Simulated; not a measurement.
The calculation used an electronic-structure code, DFT PBE, scalar-relativistic, plane waves, PAW. Settings: cutoff 420 eV, Γ-centred meshes spaced at most about 0.3 Å⁻¹, and about 0.25 Å⁻¹ or finer for metals (2π included), Gaussian smearing. Spin is collinear in cells that carry moments; the others ran without spin or lost their moments.

These are static total energies at zero pressure.

Compare these two cells of MgPdC₄N₄, each relaxed at this level.

1. (parallel moments up to 1.1 μB)

```xyz
10
Lattice="6.2791 0.0000 0.0000 0.0000 6.2791 0.0000 0.0000 0.0000 6.2791" Properties=species:S:1:pos:R:3 pbc="T T T"
Mg    0.0000    0.0000    0.0000
Pd    3.1396    3.1396    3.1396
C     1.2591    1.2591    1.2591
C     1.2591    5.0200    5.0200
C     5.0200    1.2591    5.0200
C     5.0200    5.0200    1.2591
N     1.9335    1.9335    1.9335
N     1.9335    4.3456    4.3456
N     4.3456    1.9335    4.3456
N     4.3456    4.3456    1.9335
```

2. (no moments)

```xyz
10
Lattice="3.7888 -4.0876 0.0000 3.7888 4.0876 0.0000 0.0000 0.0000 7.5225" Properties=species:S:1:pos:R:3 pbc="T T T"
Mg    0.0000    0.0000    0.0000
Pd    3.7888    0.0000    3.7612
C     6.0088    0.0000    5.9661
C     1.5688    0.0000    1.5564
C     6.0088    0.0000    1.5564
C     1.5688    0.0000    5.9661
N     5.1771    0.0000    5.1491
N     2.4005    0.0000    2.3734
N     5.1771    0.0000    2.3734
N     2.4005    0.0000    5.1491
```

Problem. Which form is favoured at zero pressure, and by what margin per atom?

Solution. Cell 2 is lower, by 215 meV/atom. Cell 1 has space group P-43m (No. 215), 24.8 Å³/atom and no gap on its mesh; cell 2 has space group Cmmm (No. 65), 23.3 Å³/atom and a gap of 3.44 eV. The shortest distance is 1.17 Å (C–N) in cell 1 and 1.17 Å (C–N) in cell 2. Their magnetic states differ too. Even the lower one lies +0.34 eV/atom against the reference forms of the elements (uncorrected), so neither is stable at this level. In cell 1, around Mg lie 4 C at 2.18 Å; around Pd lie 4 N at 2.09 Å; C has 1 N at 1.17 Å and 1 Mg at 2.18 Å; N is surrounded by 1 C at 1.17 Å and 1 Pd at 2.09 Å. In cell 2, Mg is surrounded by 4 C at 2.21 Å; around Pd lie 4 N at 1.96 Å; C has 1 N at 1.17 Å and 1 Mg at 2.21 Å; N has 1 C at 1.17 Å and 1 Pd at 1.96 Å. Both come from invented guesses. The lowest form computed isn't among them: it has space group P-43m (No. 215), 22.5 Å³/atom and lies 9 meV/atom below the best shown.

No dispersion correction is applied, so the spacing and binding between layers, chains or molecules are poorly described (Cmmm), and this can change margins and order among such cells. Kohn–Sham gaps at this level usually fall short of measured ones. Another magnetic order may lie lower. Cells relaxed within their symmetry can be saddle points. Some types were kept out of the candidates beforehand, so the set may lack a known form.
